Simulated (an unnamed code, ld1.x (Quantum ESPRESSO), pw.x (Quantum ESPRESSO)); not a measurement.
# Ca (Z = 20): does the TM potential hold in the solid?

- Element: calcium
- Generator: ld1.x (Quantum ESPRESSO) 7.5
- Type: norm-conserving Troullier–Martins (Kleinman–Bylander form)
- Functional: PBE
- Relativity: scalar-relativistic
- Frozen core: [Ar]
- Valence charge: 2
- Reference configuration: 3d0 4s2 4p0
- Partial waves: 4s (bound): rc 3.70 bohr; 3d (bound, empty): rc 3.35 bohr; 4p (bound, empty): rc 3.55 bohr
- Local potential: the p channel
- Core correction: Bessel-smoothed model core, default radius (core density twice the valence density)

Atomic tests: cutoffs needed: 6 Ry and 8 Ry (the cutoffs (Ry, on a coarse ladder) from which the occupation-weighted sum of valence levels, in a spherical-Bessel basis at the reference potential, stays within 10 and 1 mRy of its value at 400 Ry) The cutoffs count occupied waves only; the empty 3d level needs 18 Ry at the loose tolerance.; ghost test: no extra level below or beside the all-electron valence levels (s, d, p, f tested) (spherical-Bessel basis up to 400 Ry, 20 bohr box); largest excitation error: -26 meV (all-electron minus pseudo) for 3d0 4s0 4p2, out of 7 test configurations.

Crystal test: sc Ca in pw.x 7.5, no spin, 9³ k-points, Fermi–Dirac smearing 0.01 Ry, cutoffs 50/200 Ry. The lattice is a test structure that the element need not adopt, and mesh and smearing are coarse.

pw.x input:

```
&control
  calculation='scf', prefix='x', pseudo_dir='./', outdir='./tmp', tstress=.true., disk_io='none'
/
&system
  ibrav=0, nat=1, ntyp=1, ecutwfc=50, ecutrho=200, nbnd=8,
  occupations='smearing', smearing='fd', degauss=0.01
/
&electrons
  conv_thr=1e-09, mixing_beta=0.4, electron_maxstep=70
/
ATOMIC_SPECIES
Ca 1.0 Ca.UPF
CELL_PARAMETERS angstrom
  3.53814068 0.00000000 0.00000000
  0.00000000 3.53814068 0.00000000
  0.00000000 0.00000000 3.53814068
ATOMIC_POSITIONS crystal
Ca 0.0000 0.0000 0.0000
K_POINTS automatic
9 9 9 0 0 0
```

```bash
pw.x < Ca.scf.in > Ca.scf.out
```

Question: How does the run end?

Answer: It converges; the pressure is 0.44 GPa against -0.01 GPa from all-electron LAPW. The largest radius (3.70 bohr) exceeds half the bond length (3.34 bohr), so the spheres overlap, which is one possible source of error among others. This is a poor potential for the solid. The logarithmic derivative shows an extra or strongly shifted pseudo pole above the reference energy (s near 1.22 Ry). The log shows:

```
     using ibrav=0 with symmetry is DISCOURAGED, use correct ibrav instead
     lattice parameter (alat)  =       6.6861  a.u.
     unit-cell volume          =     298.8972 (a.u.)^3
     number of electrons       =         2.00
     number of Kohn-Sham states=            8
     kinetic-energy cutoff     =      50.0000  Ry
     charge density cutoff     =     200.0000  Ry
     scf convergence threshold =      1.0E-09
     Exchange-correlation= PBE
     number of k points=    35  Fermi-Dirac smearing, width (Ry)=  0.0100
     iteration #  1     ecut=    50.00 Ry     beta= 0.40
     total energy              =      -6.22384064 Ry
     estimated scf accuracy    <       0.00245760 Ry
     iteration #  2     ecut=    50.00 Ry     beta= 0.40
     total energy              =      -6.22407443 Ry
     estimated scf accuracy    <       0.00094157 Ry
     iteration #  3     ecut=    50.00 Ry     beta= 0.40
     total energy              =      -6.22408856 Ry
     estimated scf accuracy    <       0.00000129 Ry
     iteration #  4     ecut=    50.00 Ry     beta= 0.40
     total energy              =      -6.22408941 Ry
     estimated scf accuracy    <       0.00000028 Ry
     iteration #  5     ecut=    50.00 Ry     beta= 0.40
     total energy              =      -6.22408945 Ry
     estimated scf accuracy    <       0.00000001 Ry
     iteration #  6     ecut=    50.00 Ry     beta= 0.40
     the Fermi energy is     1.8877 ev
!    total energy              =      -6.22408945 Ry
     estimated scf accuracy    <          2.8E-10 Ry
     smearing contrib. (-TS)   =      -0.00522230 Ry
     The total energy is F=E-TS. E is the sum of the following terms:
     one-electron contribution =       1.16605562 Ry
     hartree contribution      =       0.00044060 Ry
     xc contribution           =      -5.68793716 Ry
     ewald contribution        =      -1.69742621 Ry
     convergence has been achieved in   6 iterations
          total   stress  (Ry/bohr**3)                   (kbar)     P=        4.41
     Message from routine punch:
     Nothing written, as per user request (disk_io='none')
```

Cost: one of the runs behind this took 1.9 s (wall time) on one thread of AMD EPYC 9R45. The machine was shared, so the time is rough.
